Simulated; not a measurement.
All numbers below come from DFT PBE, scalar-relativistic, plane waves, PAW. Cutoff 420 eV, Γ-centred meshes of about 0.25 Å⁻¹ or finer for metals and 0.3 Å⁻¹ for insulators (2π included), Gaussian smearing. No spin polarisation.

All energies are static (0 K, no zero-point motion).

Two relaxed structures of BeCd3Te4:

A.

```
Be Cd Te
1.0
     6.37505    0.00000    0.00000
     0.00000    6.37505    0.00000
     0.00000    0.00000    6.37505
Be Cd Te
1 3 4
Direct
  0.00000 0.00000 0.00000
  0.50000 0.00000 0.50000
  0.00000 0.50000 0.50000
  0.50000 0.50000 0.00000
  0.22653 0.77347 0.77347
  0.77347 0.77347 0.22653
  0.77347 0.22653 0.77347
  0.22653 0.22653 0.22653
```

B.

```
Be Cd Te
1.0
     4.46480    0.00000    0.00000
     0.00000    4.46480    0.00000
     0.00000    0.00000   13.03795
Be Cd Te
1 3 4
Direct
  0.00000 0.00000 0.00000
  0.50000 0.50000 0.23184
  0.50000 0.50000 0.76816
  0.00000 0.00000 0.50000
  0.00000 0.50000 0.09623
  0.50000 0.00000 0.90377
  0.50000 0.00000 0.36589
  0.00000 0.50000 0.63411
```

Problem. Which form is favoured at zero pressure, and by what margin per atom?

Solution. A is lower, by 18 meV/atom. A has Be and Cd ordered on zinc blende sites, space group P-43m (No. 215), 32.4 Å³/atom and a gap of 1.11 eV on its mesh; B has Be and Cd ordered on zinc blende sites, space group P-4m2 (No. 115), 32.5 Å³/atom and a gap of 0.94 eV. Counting Te atoms around Be and Cd (those within 1.25 times the shortest such distance or 1.15 times the sum of covalent radii, 1.27 where that leaves under three), A and B both have Be 4, Cd 4. Both come from trial cells of a structure search, whose lowest cell (Pmn2_1, 32.2 Å³/atom) lies 15 meV/atom below the lower of the two.

Spin–orbit coupling, which can matter for Te, is left out. Kohn–Sham gaps at this level usually fall short of measured ones. The missing spin–orbit coupling can work the other way here. With atoms moved at random, A came back. B had no clear such test and can be a saddle point. Some types were kept out of the candidates beforehand, so the set may lack a known form.

Run times: 3 of the runs behind this (PBE cell relaxation; inputs of 8 to 16 atoms) took 43 s to 2.8 min of wall time each, on 1 to 4 threads of Intel Xeon Platinum 8259CL (Skylake/Cascade Lake). Launch command of the longest: `dft run input.yaml --threads 1 --pin off --max-ram 2560MiB --backend cpu --events-out ev --progress --plain --runs-dir out`. The hosts were shared, so the times are rough. The program was a development build.
